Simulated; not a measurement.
The computed numbers are results of PBE with spin–orbit coupling (two-component spinors) in a plane-wave PAW code at 420 eV, 10×10×10 k-mesh, Gaussian smearing of 0.05 eV. The datasets are the program's generated set soft_2.

The calculation on XS, where X is one element, gave:

```
Space group                                  : Fm-3m (No. 225)
Conventional cell                            : a = 5.714 Å, b = 5.714 Å, c = 5.714 Å, α = 90.00°, β = 90.00°, γ = 90.00°
Volume                                       : 23.31 Å³/atom
Band gap                                     : zero (metallic)
Density of states at the Fermi level         : 0.70 states/(eV·atom)
Magnetic state                               : non-magnetic
Site spin moments                            : none
f electrons (orthogonalised atomic orbitals) : X 0.70
Bulk modulus (Birch–Murnaghan)               : 119 GPa
Pressure derivative B0′                      : 4.6
```

Sites: X on 4b, S on 4a.

Task: Which element is X?
A. Pa
B. Ra
C. Th
D. Ac

Result: C. X is Th, so the compound is ThS.

The start was a prototype's sites filled with these elements; the Crystallography Open Database holds the compound in this structure.

Run times: 6 of the runs behind this (inputs of 2 atoms) took 2.9 to 16 s of wall time each (median 3.3 s), on 4 threads of Arm Neoverse V2. Launch command: `dft run input.yaml --threads 4 --pin off --max-ram 8192MiB --backend cpu --events-out ev --progress --plain --runs-dir out`. The hosts were shared, so the times are rough. The program was a development build.
